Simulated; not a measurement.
The elements of this relaxed trial crystal are hidden behind letters.

```
lattice vectors (Å)
   3.9262    0.0000    0.0000
  -1.9631    3.4002    0.0000
   0.0000    0.0000    4.3096
fractional positions
X 0.0000 0.0000 0.0000
Z 0.0000 0.0000 0.5000
Z 0.3333 0.6667 0.1048
Z 0.6667 0.3333 0.8952
```

The calculation used DFT PBE, scalar-relativistic, plane waves, PAW. Cutoff 420 eV, Γ-centred 6×6×6 mesh (4-atom cell), Gaussian smearing of 0.02 eV, no spin polarisation.

| Property | Result |
| --- | --- |
| Space group | P-3m1 (No. 164) |
| Conventional cell | a = 3.926 Å, c = 4.310 Å |
| Volume per atom | 14.38 Å³ |
| Density | 6.70 g/cm³ |
| Formation energy | −3.975 eV/atom |
| Gap on the 6×6×6 mesh of the 4-atom cell | 6.74 eV |

Energies are uncorrected and count from the elements' standard states at the same level.

**Question.** X is a lanthanide and Z is a p-block element of period 2. Which elements are they?

**Answer.** X = Lu, Z = F, so the formula is LuF3. Density times volume gives a mean mass of 6.70 × 14.38/1.6605 = 58.0 u per atom, and this set has 58.0 u. Among the elements that the hints allow, noble gases aside, only these give it. Around Lu lie 2 F at 2.15 Å and 6 F at 2.31 Å; around F on a site of symmetry -3m lie 2 Lu at 2.15 Å and 6 F at 2.84 Å; F on a site of symmetry 3m has 3 Lu at 2.31 Å, 3 F at 2.44 Å and 3 F at 2.84 Å.

Kohn–Sham gaps at this level usually fall short of measured ones. Symmetry constrained the relaxation, so the result can be a saddle point.

Wall-clock times with 4 atoms in the input, where recorded: PBE single point, 6.1 s; PBE cell relaxation (2 runs), 21 s to 1.9 min each. They ran on one thread of Arm Neoverse N1. Launch command: `dft run input.yaml --threads 1 --pin off --max-ram 2560MiB --backend cpu --events-out ev --progress --plain --runs-dir out`. Each time covers all that its run computed. The hosts were shared with other jobs. The program was a development build.
